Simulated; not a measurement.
Optical constants of Sn$_{3}$O

Method: DFT PBEsol, scalar-relativistic, plane waves, PAW. Plane waves to 420 eV; Γ-centred k mesh 6×6×6; Fermi-Dirac smearing of 0.15 eV. No spin polarisation.

The cell, relaxed at this level:
```
CELL_PARAMETERS angstrom
2.85197 1.64658 6.13718
-2.85197 1.64658 6.13718
0.00000 -3.29317 6.13718
ATOMIC_POSITIONS crystal
Sn 0.07831 0.42169 0.75000
Sn 0.75000 0.07831 0.42169
Sn 0.42169 0.75000 0.07831
Sn 0.92169 0.57831 0.25000
Sn 0.25000 0.92169 0.57831
Sn 0.57831 0.25000 0.92169
O 0.50000 0.50000 0.50000
O 0.00000 0.00000 0.00000
```

The cell was built by swapping an element in a database structure (itself possibly hypothetical) and relaxing; it need not be the stable form of this composition. In a metal these results depend on the k mesh and the smearing. Spin–orbit coupling is left out, which matters for heavy elements. A semilocal functional can close a gap that the real compound has.

Independent-particle response (no local fields, no excitons) on a 12×12×12 mesh, broadened by 0.1 eV; the Drude term is undamped and its weight carries the smearing above, which sets much of it in a semimetal. The run couldn't bound its error over part or most of this range, so small peaks and near ties are unsure. Light polarised along x. ε₁ lacks the small share of bands above those solved.

(1) Tabulate ε₁ and ε₂ against photon energy.

(2) Where is the highest local maximum of ε₂ between 0.3 and 12 eV?

Results:

(1)
```csv
E (eV),ε₁,ε₂
0.1,-2526.08,152.56
0.4,-107.40,117.44
0.7,-45.54,98.00
1.0,-42.74,63.16
1.3,-27.36,41.32
1.6,-21.32,29.21
1.9,-15.68,21.71
2.2,-12.54,19.23
2.5,-10.58,17.00
2.8,-9.44,15.47
3.1,-9.31,13.10
3.4,-8.13,12.18
3.7,-8.49,10.41
4.0,-7.99,9.02
4.3,-7.64,7.39
4.6,-7.02,6.55
4.9,-6.75,5.03
5.2,-5.64,4.37
5.5,-5.15,3.88
5.8,-4.62,3.64
6.1,-4.48,3.19
6.4,-4.18,2.78
6.7,-3.85,2.31
7.0,-3.51,1.83
7.3,-2.95,1.60
7.6,-2.57,1.53
7.9,-2.42,1.57
8.2,-2.33,1.36
8.5,-2.14,1.11
8.8,-1.87,0.94
9.1,-1.61,0.88
9.4,-1.43,0.83
9.7,-1.25,0.78
10.0,-1.06,0.76
10.3,-0.93,0.85
10.6,-1.03,0.83
10.9,-0.94,0.71
11.2,-0.84,0.60
11.5,-0.70,0.55
11.8,-0.61,0.54
```

(2) At 7.8 eV, where ε₂ = 1.6.

Cost: 1 run of about 47 core-minutes, on Intel Xeon Processor @ 2.50GHz (Skylake/Cascade Lake) (shared hosts).